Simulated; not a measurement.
PaPtSi (BaPtSb-type structure)

Level of theory: DFT, PBEsol, scalar-relativistic, collinear spin; plane waves to 420 eV with PAW datasets, 8×8×8 k-mesh, Gaussian smearing of 0.05 eV; PAW files: the program's generated set soft_2.

```
Pa Pt Si
1.0
     4.20180    0.00000    0.00000
    -2.10090    3.63886    0.00000
     0.00000    0.00000    3.71938
Pa Pt Si
1 1 1
Direct
  0.00000 0.00000 0.00000
  0.66667 0.33333 0.50000
  0.33333 0.66667 0.50000
```

This is a trial structure made by placing the elements on a prototype's sites, so it needn't be the stable form.

Magnetic state: non-magnetic, site spin moments none.

The cell has space group P-6m2 (read at 0.01 Å). In it the stress is 0.03, 0.03, -0.07, 0.00, 0.00, 0.00 GPa, so the shape isn't fully relaxed, and the largest force component 0.000 eV/Å. Each change below starts from this cell, without further relaxation. Stress is in GPa, positive in compression, in the order xx, yy, zz, yz, xz, xy; energies are counted from the cell above and are free energies with the smearing's entropy, which match forces and stress in a metal.

Task: What happens when atom 3 (Si) is moved by 0.08 Å along z?

Result: The energy changes by 3.1 meV per cell, and the force on it along the shift is -0.120 eV/Å (−F/u = 1.50 eV/Å²). Stress: 0.09, 0.09, -0.01, 0.00, 0.00, 0.00.
| atom | Fx (eV/Å) | Fy | Fz |
| --- | --- | --- | --- |
| Pa1 | 0.000 | 0.000 | 0.374 |
| Pt2 | 0.000 | 0.000 | -0.254 |
| Si3 | 0.000 | 0.000 | -0.120 |
In a harmonic crystal the energy would rise by −½F·u = ½ × 1.50 × 0.08² eV = 4.8 meV, so the response isn't harmonic at this size, the electronic state shifts or, in a metal, the mesh is too coarse for so small an energy.

Task: A single strain component, atoms carried along, gave the stress -3.21, -1.23, -1.27, 0.00, 0.00, 0.00. Which component, and about how large?

Result: An engineering strain of 1 % in xx; the energy changes by 5.7 meV per cell.

Spin–orbit coupling, which matters for such heavy elements, is left out. The starting moments died out; a magnetic state reached from other starts isn't excluded.

Run times: 3 timed runs behind this (inputs of 3 atoms) took 4.5 to 16 s of wall time each, on 4 threads (processor not recorded). Launch command: `dft run input.yaml --threads 4 --pin off --max-ram 4096MiB --backend cpu --events-out ev --progress --plain --runs-dir out`. The program was a development build.
